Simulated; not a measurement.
**Ti3NO2: zone-centre modes**

Level of theory: DFT PBE, scalar-relativistic, plane waves, PAW. Settings: 420 eV plane-wave cutoff, Γ-centred 12×12×6 mesh, Fermi-Dirac smearing of 0.15 eV. No spin polarisation. Phonons by linear response, acoustic sum rule imposed.

Relaxed structure:
```xyz
6
Lattice="2.9833 0.0000 0.0000 -1.4917 2.5836 0.0000 0.0000 0.0000 7.6557" Properties=species:S:1:pos:R:3 pbc="T T T"
Ti    0.0000    1.7224    4.9656
Ti    1.4917    0.8612    2.6901
Ti    0.0000    0.0000    0.0000
N     0.0000    0.0000    3.8278
O     0.0000    1.7224    1.3176
O     1.4917    0.8612    6.3381
```

It was reached by relaxing an invented guess, and it needn't be the stable form of this composition. In a metal, frequencies depend on the k mesh and the smearing, soft modes most.

**Question.** Is this structure stable against zone-centre distortions?

**Answer.** Yes, at Γ: no optical mode is imaginary. Strains and other wave vectors aren't tested by this run.

**Question.** List the optical modes at Γ (i marks imaginary ones).

**Answer.**
| frequency (meV) | degeneracy |
| --- | --- |
| 19.1 | 2 |
| 26.7 | 2 |
| 29.9 | 1 |
| 36.8 | 1 |
| 43.0 | 2 |
| 43.7 | 2 |
| 49.4 | 1 |
| 51.2 | 1 |
| 66.3 | 1 |
| 78.2 | 2 |

The PBE phonon run behind this took 14 min on one thread of Intel Xeon at 2.5 GHz (Skylake/Cascade Lake), with a peak memory of 1.9 GiB. Launch command: `dft run input.yaml --threads 1 --pin off --max-ram 2560MiB --backend cpu --events-out ev --progress --plain --runs-dir out`. The host was shared, and the program was a development build.
